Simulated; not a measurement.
The calculation used an electronic-structure code, DFT PBE, scalar-relativistic, plane waves, PAW. Settings: cutoff 420 eV, Γ-centred meshes spaced at most about 0.3 Å⁻¹, and about 0.25 Å⁻¹ or finer for metals (2π included), Gaussian smearing. No spin polarisation.

All energies are static (0 K, no zero-point motion).

Two relaxed structures of Na₃ScTlP₃:

A.

```
Na Sc Tl P
1.0
     3.67448    2.12146    3.78335
    -3.67448    2.12146    3.78335
     0.00000   -4.24292    3.78335
Na Sc Tl P
3 1 1 3
Direct
  0.50000 0.50000 0.00000
  0.00000 0.50000 0.50000
  0.50000 0.00000 0.50000
  0.00000 0.00000 0.00000
  0.50000 0.50000 0.50000
  0.00000 0.00000 0.50000
  0.50000 0.00000 0.00000
  0.00000 0.50000 0.00000
```

B.

```
Na Sc Tl P
1.0
     3.93598   -3.68569    0.00000
     3.93598    3.68569    0.00000
    -1.49149    0.00000    8.40401
Na Sc Tl P
3 1 1 3
Direct
  0.51286 0.02116 0.93449
  0.02116 0.51286 0.93449
  0.08501 0.08501 0.29526
  0.96527 0.96527 0.67088
  0.47715 0.47715 0.57172
  0.44471 0.97443 0.57645
  0.97443 0.44471 0.57645
  0.01900 0.01900 0.96774
```

Question: Which form is favoured at zero pressure, and by what margin per atom?

Answer: B is lower, by 224 meV/atom. A has space group R-3m (No. 166), 22.1 Å³/atom and no gap on its mesh; B has space group Cm (No. 8), 30.5 Å³/atom and no gap. Counting P atoms around Na, Sc and Tl (those within 1.25 times the shortest such distance or 1.15 times the sum of covalent radii; a plus sign parts nearer from farther groups; the shortest distance is added where it is long for a bond; a slash parts the counts of unlike sites), A has Na 4, Sc 6, Tl 6+6 from 3.7 Å and B has Na 2+1/3, Sc 1+4, Tl 4. The lower one is the more open, so pressure narrows the difference. Origin: A, invented; B, invented, then shaken at random and relaxed again.

These runs have no spin–orbit coupling, which can matter for Tl. Cells relaxed within their symmetry can be saddle points.
